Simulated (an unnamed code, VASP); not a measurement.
# Two plane-wave programs on BaO

File INCAR:

```
ALGO = Normal
EDIFF = 1E-7
ENCUT = 520
GGA = PE
ISIF = 2
ISMEAR = -1
LASPH = T
LCHARG = T
LELF = T
LREAL = F
LVHAR = T
LWAVE = F
NBANDS = 15
NELM = 100
PREC = Accurate
SIGMA = 0.02
```

KPOINTS

```
k-points
0
Gamma
  8 8 8
```

Contents of POSCAR:

```
BaO
1.0
   -0.1107722326      2.7490410336      2.7490410336
    2.7490410336     -0.1107722326      2.7490410336
    2.7490410336      2.7490410336     -0.1107722326
Ba O
1 1
Direct
    0.0000000000      0.0000000000      0.0000000000
    0.5000000000      0.5000000000      0.5000000000
```

Input for the unnamed code:

```yaml
crystal:
  lattice:
    - [-0.1107722326, 2.7490410336, 2.7490410336]
    - [2.7490410336, -0.1107722326, 2.7490410336]
    - [2.7490410336, 2.7490410336, -0.1107722326]
  atoms:
    - { symbol: Ba, position: [0.0, 0.0, 0.0] }
    - { symbol: O, position: [0.5, 0.5, 0.5] }
kpoints:
  mp_grid: { grid: [8, 8, 8] }
  band_path:
    path:
      - [0.0, 0.0, 0.0]
      - [0.5, 0.0, 0.5]
      - [0.625, 0.25, 0.625]
      - [0.375, 0.375, 0.75]
      - [0.5, 0.5, 0.5]
      - [0.5, 0.25, 0.75]
    npoints: 1
hamiltonian:
  xc: pbe
scf:
  occupations: { method: fermi_dirac, width: 0.02 }
  n_extra_bands: 4
output:
  forces: true
  stress: true
  eigenvalues: true
```

Change from the starting cell: epitaxial_111 strain +3.2%.

Alike in both runs: task single point; functional PBE; k mesh 8 × 8 × 8; occupations fermi-dirac, width 0.02 eV; no spin polarisation.

```csv
,VASP,unnamed code
version,VASP 6.6.1,unnamed code
potentials or method,"VASP PAW PBE potentials, release 64 (Ba_sv, O)","plane waves, PAW"
plane-wave cutoff (eV),520,420
valence electrons in the cell,16,16
```

|  | VASP | unnamed code | unnamed code less VASP |
| --- | --- | --- | --- |
| gap on the k mesh at the Fermi level (eV) | 2.09 | 2.15 | +0.067 |
| pressure (GPa) | 0.2 | -1.3 | -1.47 |
| largest component of the traceless stress (GPa) | 1.29 | 1.28 | -0.009 |

Caveats: spin-orbit coupling is left out, which moves the levels of the heavy elements. A k mesh can miss the band edges.
